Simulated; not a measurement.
The structure comes from a relaxation in the same program, started in the rocksalt type, and has space group Fm-3m. Whether it is a known phase or the ground state wasn't checked.

Input and log of a run on GdBi: DFT, PBE, all-electron LAPW, scalar-relativistic.

Command: `dft run input.yaml --threads 1 --pin off --max-ram 3072MiB --backend cpu --events-out ev --progress --plain --runs-dir out` The run took 82 s on 1 thread of Intel(R) Xeon(R) Platinum 8488C (Sapphire Rapids), on a shared host.

```yaml
crystal:
  lattice:
    - [0.0, 3.2035852183, 3.2035852183]
    - [3.2035852183, 0.0, 3.2035852183]
    - [3.2035852183, 3.2035852183, 0.0]
  atoms:
    - { symbol: Gd, position: [0.0, 0.0, 0.0], spin: 7.0 }
    - { symbol: Bi, position: [0.5, 0.5, 0.5] }
magnetization:
  spin_polarized: true
kpoints:
  mp_grid: { grid: [11, 11, 11] }
  band_path:
    path:
      - [0.0, 0.0, 0.0]
      - [0.5, 0.0, 0.5]
      - [0.625, 0.25, 0.625]
      - [0.375, 0.375, 0.75]
      - [0.0, 0.0, 0.0]
      - [0.5, 0.5, 0.5]
      - [0.5, 0.25, 0.75]
      - [0.5, 0.0, 0.5]
    npoints: 14
scf:
  occupations: { method: fermi_dirac, width: 0.05 }
hamiltonian:
  xc: pbe
  pseudopotentials: { kind: all_electron, lapw: { basis_error: 0.00025 } }
output:
  forces: true
  stress: true
  eigenvalues: true
  populations: true
  dos: { projected: true, de: 0.2, e_range: [-14, 8] }
```

What the program printed:

```
Gd: projections on atomic orbitals take those of the free atom 1s2 2s2 2p6 3s2 3p6 3d10 4s2 4p6 4d10 4f7 5s2 5p6 5d1 6s2, of charge +0.00 (hamiltonian.pseudopotentials.projection_atoms)
Bi: projections on atomic orbitals take those of the free atom 1s2 2s2 2p6 3s2 3p6 3d10 4s2 4p6 4d10 4f14 5s2 5p6 5d10 6s2 6p3, of charge +0.00 (hamiltonian.pseudopotentials.projection_atoms)
LAPW: plane waves up to 7.777 Å⁻¹, error target 2.5e-4 eV per atom; small_component_spin mean_spin; Gd in spheres of 1.625 Å, 34 of its electrons in bands, Dirac shells []; Bi in spheres of 1.578 Å, 37 of its electrons in bands, Dirac shells []
Engine: dft
Pseudopotentials: kind: all_electron
Pseudopotential: Gd, LAPW, valence charge 34, Koelling and Harmon's equation, gaussian nucleus
Pseudopotential: Bi, LAPW, valence charge 37, Koelling and Harmon's equation, gaussian nucleus
Functional definition: PBE
  parameter kappa = 0.804
  parameter beta = 0.06672455060314922
  exchange = pbe_x(kappa = kappa, mu = beta*pi^2/3)
  correlation = pbe_c(beta = beta)
Crystal: 2 atoms, lattice volume = 65.757 Å³
Basis set: ecut = 230.46040284520296 eV, 531 PW (Γ), exchange–correlation at level 2
Bands: 47, of which v1, the nominal top of the filled ones, is band 36 counted from 1 (35 counted from 0)
Symmetry: 48 space group operations
Space group: Fm-3m (ITA 225), of the structure as read, at distance tolerance 4.0e-5 Å
Magnetic group: BNS 225.116 (UNI 1618), of the structure as read, at distance tolerance 4.0e-5 Å
k-points: 56 of 1331
Non-local potential: Gd, projectors of the file, none
Non-local potential: Bi, projectors of the file, none
Initial density: superposition of atomic densities (chi_scale 0.1, normalization cell, long waves kept (reshape's long-wave potential 0.00 eV rms))
Starting moments: Σ|m| = 7 μB on 1 of 2 sites
Initial wavefunctions: plane waves of lowest kinetic energy (no species holds an atomic orbital)
Functional: x = pbe(κ = 0.804, μ = 0.2195149727645171), c = pbe(β = 0.06672455060314922)
iter 1 solved again at ethr=5.22e-4 eV; its pass at ethr=1.00e-1 eV (dr2=3.70e-1 eV) is discarded
SCF iter   1: F=—  HF=-892400.942548 eV  |F-HF|=—  |Δ(HF+E_count)|=         —  Δρ=9.30e-3 (↑6.89e-3 ↓9.30e-3)  dr2=3.70e-1  dr2_m=1.36e-3  M=7.003 μB ∫|m|=7.144 μB  β_m=0.30  ethr=5.22e-4  ⟨swp⟩=2.2  Hψ=31636  notcnv=0
Mixer restart at iter 1: flushing history
preconditioner: auto → Kerker (q_TF=auto, 2.763 Å⁻¹)  [metal: Δε(μ)=0.027 eV  Ē_g=16.972 eV  σ=0.050 eV  W_gap=0.13  n_scr=14 (ndim 8)  ℏωp=25.5 eV  f_vac=0.046  D(μ)=0.29/eV (n_scr^D=0)]
spin=Collinear: Kerker preconditioning applied to the charge; magnetization (m = ρ↑ − ρ↓) channel mixes plain (no charge-response kernel on spin).
SCF iter   2: F=—  HF=-892400.965877 eV  |F-HF|=—  |Δ(HF+E_count)|=   2.33e-2  Δρ=8.03e-3 (↑6.22e-3 ↓8.03e-3)  dr2=3.07e-1  dr2_m=7.02e-4  M=7.001 μB ∫|m|=7.150 μB  β_m=0.56  ethr=5.22e-4  ⟨swp⟩=2.0  Hψ=15684  notcnv=0
SCF iter   3: F=—  HF=-892401.059820 eV  |F-HF|=—  |Δ(HF+E_count)|=   9.39e-2  Δρ=3.26e-3 (↑3.19e-3 ↓3.26e-3)  dr2=6.49e-2  dr2_m=3.46e-5  M=6.992 μB ∫|m|=7.135 μB  β_m=0.51  ethr=4.32e-4  ⟨swp⟩=2.0  Hψ=15154  notcnv=0
SCF iter   4: F=—  HF=-892401.095279 eV  |F-HF|=—  |Δ(HF+E_count)|=   3.55e-2  Δρ=2.75e-3 (↑2.75e-3 ↓2.58e-3)  dr2=4.92e-2  dr2_m=4.86e-5  M=6.992 μB ∫|m|=7.131 μB  β_m=0.75  ethr=9.14e-5  ⟨swp⟩=2.0  Hψ=15322  notcnv=0
SCF iter   5: F=—  HF=-892401.134080 eV  |F-HF|=—  |Δ(HF+E_count)|=   3.88e-2  Δρ=1.45e-3 (↑1.45e-3 ↓1.34e-3)  dr2=1.47e-2  dr2_m=9.45e-6  M=6.986 μB ∫|m|=7.102 μB  β_m=0.63  ethr=6.92e-5  ⟨swp⟩=2.0  Hψ=14339  notcnv=0
iter 6 solved again at ethr=1.04e-6 eV; its pass at ethr=2.06e-5 eV (dr2=7.39e-4 eV) is discarded
SCF iter   6: F=—  HF=-892401.126825 eV  |F-HF|=—  |Δ(HF+E_count)|=         —  Δρ=3.67e-4 (↑3.67e-4 ↓3.37e-4)  dr2=7.32e-4  dr2_m=1.34e-6  M=6.981 μB ∫|m|=7.091 μB  β_m=0.69  ethr=1.04e-6  ⟨swp⟩=2.2  Hψ=26410  notcnv=0
the basis was enlarged: its passes take 1.7 MiB over the memory plan, 2 of 2 planned eigensolver slots
SCF iter   7: F=—  HF=-892401.126405 eV  |F-HF|=—  |Δ(HF+E_count)|=   4.20e-4  Δρ=1.79e-4 (↑1.75e-4 ↓1.79e-4)  dr2=1.07e-4  dr2_m=1.70e-7  M=6.980 μB ∫|m|=7.087 μB  β_m=0.77  ethr=1.03e-6  ⟨swp⟩=2.0  Hψ=15622  notcnv=0
SCF iter   8: F=—  HF=-892401.126460 eV  |F-HF|=—  |Δ(HF+E_count)|=   5.50e-5  Δρ=9.01e-5 (↑9.01e-5 ↓8.62e-5)  dr2=3.21e-5  dr2_m=4.52e-8  M=6.980 μB ∫|m|=7.087 μB  β_m=0.88  ethr=1.50e-7  ⟨swp⟩=2.3  Hψ=15669  notcnv=0
SCF iter   9: F=—  HF=-892401.126484 eV  |F-HF|=—  |Δ(HF+E_count)|=   2.40e-5  Δρ=2.27e-5 (↑2.27e-5 ↓1.86e-5)  dr2=2.07e-6  dr2_m=8.89e-9  M=6.980 μB ∫|m|=7.087 μB  β_m=0.94  ethr=4.53e-8  ⟨swp⟩=3.0  Hψ=15882  notcnv=0
SCF iter  10: F=—  HF=-892401.126486 eV  |F-HF|=—  |Δ(HF+E_count)|=   2.15e-6  Δρ=6.10e-6 (↑4.85e-6 ↓6.10e-6)  dr2=9.77e-8  dr2_m=2.62e-9  M=6.980 μB ∫|m|=7.088 μB  β_m=0.97  ethr=2.92e-9  ⟨swp⟩=2.9  Hψ=15810  notcnv=0
SCF iter  11: F=—  HF=-892401.126486 eV  |F-HF|=—  |Δ(HF+E_count)|=   4.14e-7  Δρ=1.62e-6 (↑1.62e-6 ↓1.39e-6)  dr2=6.55e-9  dr2_m=1.99e-10  M=6.980 μB ∫|m|=7.088 μB  β_m=0.91  ethr=1.38e-10  ⟨swp⟩=2.4  Hψ=15729  notcnv=0
SCF iter  12: F=-892401.126486 eV  HF=-892401.126486 eV  |F-HF|=9.90e-9  |Δ(HF+E_count)|=   5.82e-9  Δρ=8.19e-7 (↑5.28e-7 ↓8.19e-7)  dr2=8.97e-10  dr2_m=1.42e-10  M=6.980 μB ∫|m|=7.088 μB  ethr=9.23e-12  ⟨swp⟩=3.0  Hψ=15906  notcnv=0
SCF 1 converged in 12 iterations: F = -892401.126486 eV  dr2 = 8.97e-10
NSCF: frozen V_eff on 99 k-points
SCF converged after 12 iterations
Magnetization: 6.9804 μB (38.9902 up, 32.0098 down)
Absolute magnetization: 7.0879 μB (∫|ρ↑−ρ↓|)
Spin contamination: 0.0261 ħ² per cell (⟨S²⟩ above its minimum at these occupations)
Per-site moments (μB) at R_I (Å): [(6.9780058124182, 1.6254117870251572), (-0.05047233906113746, 1.5781733835377034)]
Free energy (F): -892401.126486 eV
Harris-Foulkes:  -892401.126486 eV  (|F-HF|=9.90e-9)
Internal energy: -892401.122610 eV  (E = F + TS)
E sigma→0 (E₀):  -892401.124548 eV
Entropy (-TS):   -0.003876 eV (-1.938 meV/atom)
Fermi energy:    14.250419 eV
--- Per-component energies (eV) ---
  E_band       = -5421.733404
  E_kinetic    = 1011407.019794
  E_xc         = -17612.012427
  E_electrostatic = -1886196.129976  (all electrons and nuclei)
  E_smearing   = -0.003876  (= −TS)
  E_closure    = 0.000000  (closes the sum)
  E_atoms      = -892381.285716  (free atoms, spherical and without spin; not in F)
  Σ components = -892401.126486   (vs F -892401.126486, Δ=0.00e0)
  Basis errors (estimates in eV, not in F): energy 8.4e-5 per atom: plane waves 7.2e-5 (3.9e-5 summed), levels above the bands 6.6e-73, relativity 1.2e-7, radial functions 1.2e-5, core shells 6.7e-8; eigenvalues (radial functions only) 5.2e-7; not estimated: angular momenta, meshes, grids; target (lapw.basis_error) 2.5e-4; muffin-tin radii Gd 1.625 Å, Bi 1.578 Å
--- Forces (eV/Å), atoms counted from 1 ---
  atom   1  Gd     0.00000000     0.00000000     0.00000000
  atom   2  Bi    -0.00000000     0.00000000     0.00000000
  max |Σ_I F_I| component: 3.45e-31 eV/Å
--- Stress (GPa, compression-positive) ---
        0.003482       0.000000      -0.000000
        0.000000       0.003482       0.000000
       -0.000000       0.000000       0.003482
  P = ⅓ Tr σ = 0.0035 GPa (0.035 kbar)
--- Band table (eV; the first three rows and the last of 112) ---
  k-point 0 ↑: bands = ["-257.7932", "-257.7932", "-257.7932", "-137.9855", "-133.1033", "-133.1033", "-133.1033", "-133.1018", "-133.1018", "-133.1018", "-133.1000", "-129.3618", "-129.3618", "-129.3618", "-129.3058", "-129.3058", "-76.2339", "-76.2339", "-76.2339", "-31.1577", "-8.5552", "-8.5552", "-8.5552", "-7.6639", "-7.6639", "-7.6120", "-7.6120", "-7.6120", "3.2639", "9.4268", "9.4353", "9.4353", "9.4353", "9.4696", "9.4696", "9.4696", "15.1937", "15.1937", "15.1937", "15.2238", "15.2238", "15.2238", "15.8753", "15.8753", "16.4317", "20.4292", "25.0494"]
  k-point 1 ↑: bands = ["-257.7932", "-257.7932", "-257.7932", "-137.9855", "-133.1033", "-133.1033", "-133.1033", "-133.1018", "-133.1018", "-133.1018", "-133.1000", "-129.3618", "-129.3618", "-129.3618", "-129.3058", "-129.3058", "-76.2339", "-76.2339", "-76.2339", "-31.1575", "-8.5657", "-8.5657", "-8.5636", "-7.6525", "-7.6525", "-7.6110", "-7.6110", "-7.6105", "3.3319", "9.4281", "9.4347", "9.4386", "9.4386", "9.4678", "9.4678", "9.4697", "14.0413", "14.4963", "14.4963", "15.3698", "15.3698", "15.4843", "16.6353", "16.6353", "17.3987", "20.6713", "24.0612"]
  k-point 2 ↑: bands = ["-257.7932", "-257.7932", "-257.7932", "-137.9855", "-133.1033", "-133.1033", "-133.1033", "-133.1018", "-133.1018", "-133.1018", "-133.1000", "-129.3618", "-129.3618", "-129.3618", "-129.3058", "-129.3058", "-76.2339", "-76.2339", "-76.2339", "-31.1569", "-8.5928", "-8.5928", "-8.5860", "-7.6243", "-7.6243", "-7.6071", "-7.6071", "-7.6066", "3.5232", "9.4313", "9.4347", "9.4479", "9.4479", "9.4633", "9.4633", "9.4700", "12.7473", "13.7364", "13.7364", "15.5739", "15.6117", "15.6117", "17.7563", "17.7563", "18.7676", "21.1768", "23.0267"]
  k-point 55 ↓: bands = ["-251.8782", "-251.8782", "-251.8782", "-137.9878", "-133.1050", "-133.1050", "-133.1050", "-133.1034", "-133.1034", "-133.1034", "-133.1015", "-123.4813", "-123.4813", "-123.4813", "-123.4794", "-123.4794", "-76.2362", "-76.2362", "-76.2362", "-28.0860", "-7.7288", "-7.6732", "-7.6217", "-7.6193", "-7.6081", "-6.3873", "-6.3793", "-6.2882", "4.1951", "11.9512", "12.1784", "12.5539", "14.5637", "14.5730", "14.6037", "14.6081", "14.6336", "14.6363", "14.7112", "16.7177", "17.3092", "17.7534", "18.4174", "18.6617", "21.3895", "22.8746", "23.0552"]
--- Löwdin populations: 2 sites ---
  site symbol       q [e]    m [muB]
     0     Gd     63.5351     7.0675
     1     Bi     83.4278    -0.0886
  spilling = 0.000252 (of n_electrons = 147.000000)
```

Semilocal functionals without a Hubbard term describe localised f shells poorly; where the shell is localised, the real material differs.

The magnetic state is the one reached from the start moments; no search over orders was made, so it needn't be the ground state.
